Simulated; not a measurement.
Migration: H started in the widest void in zincblende BP, 65 atoms, charge −1

All numbers below come from DFT, PBEsol, PAW, plane waves.

Command:

```sh
dft run in.yaml --threads 8 --pin off --max-ram 118750MiB --runs-dir r --events-out ev --progress --plain --backend cuda --devices 0, --max-vram 170GiB
```

The input less its lattice and atoms:

```yaml
crystal:
  symmetry: { detect: false }
kpoints:
  mp_grid: { grid: [1, 1, 1], shift: [0.25, 0.25, 0.25] }
hamiltonian:
  xc: pbesol
total_charge: -1
scf:
  occupations: { method: fermi_dirac, width: 0.01 }
neb:
  images: 5
  f_tol: 0.06
  max_iterations: 90
  relax_end_points: true
```

First end, relaxed:

```xyz
65
Lattice="9.0404 0.0000 0.0000 0.0000 9.0404 0.0000 0.0000 0.0000 9.0404" Properties=species:S:1:pos:R:3 pbc="T T T"
B     9.0403    0.0064    0.0085
B     0.0005    0.0073    4.5287
B     0.0004    4.5268    0.0088
B     9.0124    4.5233    4.5253
B     4.5201    0.0071    0.0090
B     4.5171    9.0194    4.5255
B     4.5169    4.5231    9.0216
B     4.5113    4.5176    4.5199
B     2.2608    2.2677    0.0010
B     2.2798    2.2866    4.4964
B     2.2543    6.7878    0.0023
B     2.2522    6.7855    4.5197
B     6.7809    2.2606    0.0020
B     6.7787    2.2591    4.5197
B     6.7770    6.7834    0.0032
B     6.7767    6.7833    4.5200
B     2.2610    9.0393    2.2692
B     2.2542    0.0004    6.7896
B     2.2790    4.4958    2.2876
B     2.2526    4.5177    6.7870
B     6.7812    0.0006    2.2627
B     6.7771    0.0013    6.7854
B     6.7787    4.5175    2.2608
B     6.7769    4.5183    6.7854
B     9.0325    2.2672    2.2691
B     9.0341    2.2609    6.7899
B     9.0341    6.7877    2.2633
B     9.0350    6.7835    6.7854
B     4.4893    2.2852    2.2871
B     4.5109    2.2590    6.7875
B     4.5110    6.7854    2.2609
B     4.5116    6.7831    6.7854
P     1.1368    1.1437    1.1453
P     1.1347    1.1415    5.6747
P     1.1346    5.6726    1.1429
P     1.1233    5.6535    5.6555
P     5.6660    1.1412    1.1431
P     5.6469    1.1300    5.6554
P     5.6470    5.6535    1.1318
P     5.6482    5.6546    5.6565
P     3.4002    3.4067    1.1231
P     3.3863    3.3926    5.6650
P     3.3908    7.9185    1.1361
P     3.3863    7.9103    5.6601
P     7.9121    3.3975    1.1362
P     7.9036    3.3931    5.6599
P     7.9102    7.9164    1.1396
P     7.9108    7.9176    5.6532
P     3.4006    1.1205    3.4085
P     3.3904    1.1344    7.9205
P     3.3861    5.6629    3.3950
P     3.3865    5.6577    7.9124
P     7.9120    1.1345    3.3995
P     7.9101    1.1377    7.9186
P     7.9035    5.6580    3.3951
P     7.9107    5.6515    7.9193
P     1.1140    3.4073    3.4089
P     1.1277    3.3973    7.9203
P     1.1278    7.9186    3.3993
P     1.1309    7.9167    7.9187
P     5.6561    3.3928    3.3949
P     5.6515    3.3930    7.9122
P     5.6516    7.9104    3.3948
P     5.6447    7.9173    7.9193
H     3.2361    3.2441    3.2437
```

The last end differs by the jump below and was relaxed too.

Atom 65 (H) jumps. The converged band:

```
image  path length (Å)  energy (eV)  x of the mover (Å)  y (Å)  z (Å)
    0             0.00        0.000               3.236  3.244  3.244
    1             0.72        0.121               3.391  3.398  3.523
    2             1.44        0.072               3.766  3.773  3.469
    3             2.16        0.438               4.198  4.205  3.154
    4             2.52        0.261               4.327  4.334  2.877
    5             2.88       -0.263               4.436  4.443  2.591
    6             3.24       -0.511               4.553  4.559  2.302
```

Highest image (3):

```xyz
65
Lattice="9.0404 0.0000 0.0000 0.0000 9.0404 0.0000 0.0000 0.0000 9.0404" Properties=species:S:1:pos:R:3 pbc="T T T"
B     9.0323    9.0390    0.0053
B     9.0280    9.0347    4.5087
B     9.0315    4.5179    9.0290
B     9.0322    4.5221    4.5208
B     4.5113    9.0382    9.0290
B     4.5155    9.0388    4.5208
B     4.5098    4.5165    0.0032
B     4.4808    4.4874    4.4142
B     2.2675    2.2741    0.0152
B     2.2519    2.2585    4.5023
B     2.2468    6.7812    9.0335
B     2.1753    6.8650    4.5401
B     6.7745    2.2534    9.0335
B     6.8584    2.1820    4.5401
B     6.7515    6.7581    0.0246
B     6.7625    6.7691    4.5089
B     2.2502    0.0016    2.2565
B     2.2514    0.0121    6.7837
B     2.2246    4.5568    2.2646
B     2.2620    4.5255    6.7517
B     6.7775    9.0283    2.2585
B     6.7745    9.0185    6.7852
B     6.7874    4.4828    2.2723
B     6.7636    4.5063    6.7582
B     9.0354    2.2569    2.2565
B     0.0054    2.2580    6.7837
B     9.0217    6.7841    2.2585
B     9.0119    6.7811    6.7852
B     4.5502    2.2312    2.2646
B     4.5189    2.2686    6.7517
B     4.4761    6.7940    2.2723
B     4.4997    6.7702    6.7582
P     1.1318    1.1384    1.1343
P     1.1245    1.1311    5.6419
P     1.1101    5.6660    1.1280
P     1.1093    5.6711    5.6570
P     5.6594    1.1167    1.1280
P     5.6645    1.1159    5.6570
P     5.6212    5.6278    1.1760
P     5.6226    5.6292    5.6119
P     3.4023    3.4089    1.1727
P     3.3903    3.3969    5.6107
P     3.3795    7.9154    1.1267
P     3.3762    7.9279    5.6576
P     7.9088    3.3861    1.1267
P     7.9213    3.3829    5.6576
P     7.8993    7.9059    1.1364
P     7.8989    7.9055    5.6429
P     3.3946    1.1277    3.3927
P     3.3898    1.1500    7.9091
P     3.2655    5.7719    3.4218
P     3.3829    5.6476    7.9073
P     7.9315    1.1055    3.3903
P     7.9087    1.1254    7.9107
P     7.9046    5.6446    3.3932
P     7.8836    5.6433    7.9118
P     1.1211    3.4012    3.3927
P     1.1434    3.3965    7.9091
P     1.0989    7.9381    3.3903
P     1.1187    7.9154    7.9107
P     5.7653    3.2721    3.4218
P     5.6409    3.3896    7.9073
P     5.6380    7.9112    3.3932
P     5.6366    7.8902    7.9118
H     4.1981    4.2047    3.1543
```

Q: What are the barriers forward and back?

A: 0.438 eV forward and 0.950 eV back, at the single k point (¼, ¼, ¼) without its symmetry partners and without charge corrections. The two differ because the ends are different sites or relaxed into different distortions; from the lower end the barrier is the larger one. The one k point singles out an axis, so the ends can be distorted along it and jumps that symmetry makes equal can differ. The highest image climbed; that it is a first-order saddle isn't proved.

Time: 22 s of wall time on one NVIDIA GB200 with 8 processor threads, on a host shared with other runs; peak host memory 2.1 GiB.
